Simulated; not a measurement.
**Calculated ⁹⁷Mo nuclear quadrupole resonance for MoS₂ at a changed volume**

Cell: an entry of the Crystallography Open Database (COD), relaxed with PBE at fixed cell and then changed (volume scaled by 1.02, ions relaxed).

```xyz
3
Lattice="1.5920 0.9191 6.1639 -1.5920 0.9191 6.1639 0.0000 -1.8383 6.1639" Properties=species:S:1:pos:R:3 pbc="T T T"
Mo    0.0000    0.0000   -0.0001
S     0.0000    0.0000    4.6073
S     0.0000    0.0000    7.7212
```

Atoms are numbered from 1 in the order listed; like atoms form one site, named after its first atom.

Computed with an electronic-structure code: DFT, PBE, plane waves and PAW, scalar-relativistic, collinear spin, 420 eV cutoff, Γ-centred 16×16×16 k-points, Fermi–Dirac smearing 0.02 eV. Start moments as typed (μB): 2 on each Mo, none on the rest.

⁹⁷Mo: I = 5/2, Q = 255.0 mb (year-2017 value). Static lattice, zero field.

Q: At which frequencies do the ⁹⁷Mo NQR lines lie?

A: For I = 5/2 and η = 0 the lines are 3|C_Q|/20 and twice that; η pulls their ratio below 2.

```csv
site,atoms,V_zz (10²¹ V/m²),C_Q (MHz),η,line frequencies (MHz)
Mo,1,-7.65,-47.2,0.00,"7.07, 14.1"
```

Q: And for ⁹⁵Mo (I = 5/2, Q = -22.00 mb) on Mo?

A: C_Q scales with Q to 4.07 MHz, with lines at 0.610, 1.22 MHz.

An axis of threefold or higher order runs through Mo, so V_zz lies along it and η is zero.

Without spin–orbit coupling (the program notes it for Mo) the gradients can shift by some per cent, and by up to a factor of two, as the program warns. The start moments die out, and the run ends without spin.

Cost: the run behind this (3 atoms in its input) needed 3.7 min on one thread of Intel Xeon Platinum 8488C (Sapphire Rapids), with a peak memory of 1.2 GiB. The command was `dft run input.yaml --threads 1 --pin off --max-ram 3072MiB --backend cpu --events-out ev --progress --plain --runs-dir out`. The host was shared with other jobs. The program was a development build.
